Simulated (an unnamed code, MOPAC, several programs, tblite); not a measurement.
# MoTe2 (bilayer, stacking A'B) from semi-empirical methods to plane-wave DFT

A MoTe2 bilayer, stacking A'B, relaxed with r2SCAN+rVV10 in the unnamed code, was computed with several methods. In-plane lattice: a = 3.543 Å, b = 3.543 Å, γ = 120.0°; thickness between the outer nuclei 10.85 Å. Mo is surrounded by 6 Te at 2.72 Å; Te is surrounded by 3 Mo at 2.72 Å. No spin polarisation. The prototype was imposed, so other structures may be more stable.

```cif
data_structure
_symmetry_space_group_name_H-M 'P 1'
_symmetry_Int_Tables_number 1
_cell_length_a 3.5427
_cell_length_b 3.5427
_cell_length_c 45.5344
_cell_angle_alpha 90.000
_cell_angle_beta 90.000
_cell_angle_gamma 120.000
_cell_volume 494.93
loop_
_atom_site_label
_atom_site_type_symbol
_atom_site_fract_x
_atom_site_fract_y
_atom_site_fract_z
_atom_site_occupancy
Mo1 Mo 0.33333 0.66667 0.22767 1
Te1 Te 0.66667 0.33333 0.26705 1
Te2 Te 0.66667 0.33333 0.18828 1
Mo2 Mo 0.33333 0.66667 0.38725 1
Te3 Te 0.00000 0.00000 0.42664 1
Te4 Te 0.00000 0.00000 0.34787 1
```
The sheet repeats along a and b alone.

Gaps and times are for a single point on this cell. Times are rough, from shared hosts (Arm Neoverse V2), and each method has its own mesh and cell size. PM7 (MOPAC) and PM6 (MOPAC): levels, charges or heat of formation failed a check of plausibility, so no values are given. PM6 (MOPAC), PM7 (MOPAC), GFN1-xTB (tblite), GFN2-xTB (tblite) treat a cluster of cells at its zone centre, which samples few k points: where these miss a band edge, the gap comes out too large for that reason alone. Gaps from k meshes are read at a limited set of points (mesh, symmetry points, PBE's band edges), so each method's own least gap may be somewhat smaller. xTB and the PM methods were fitted mostly to molecules, and can miss a solid's gap by electronvolts. d marks a direct gap, i an indirect one (no mark: not told apart), a dash a value that wasn't computed or didn't pass its checks.

| method | kind | gap (eV) | atoms computed | processor time |
| --- | --- | --- | --- | --- |
| GFN1-xTB (tblite) | tight binding | 0.81 | 54 | – |
| GFN2-xTB (tblite) | tight binding | 0.74 | 54 | – |
| PM7 (MOPAC) | semi-empirical | – | 54 | – |
| light PBE (260 eV, its own mesh) | light plane-wave | 1.06 d | 6 | 9.2 s |
| PM6 (MOPAC) | semi-empirical | – | 54 | – |
| PBE | semilocal | 1.07 d | 6 | 43 s |
| r2SCAN | semilocal | 1.15 d | 6 | 94 s |

Against r2SCAN (1.15 eV) the nearest gap at the points sampled is that of PBE (-0.08 eV) and the farthest that of GFN2-xTB (tblite) (-0.41 eV). r2SCAN is only a yardstick of convenience: semilocal gaps usually lie below measured ones, which GLLB-SC and hybrids aim to mend.

Runs without a result: GLLB-SC (GPAW) (single point, out of time).

Spin-orbit coupling is left out, which matters wherever the heavy atoms make up the band edges.
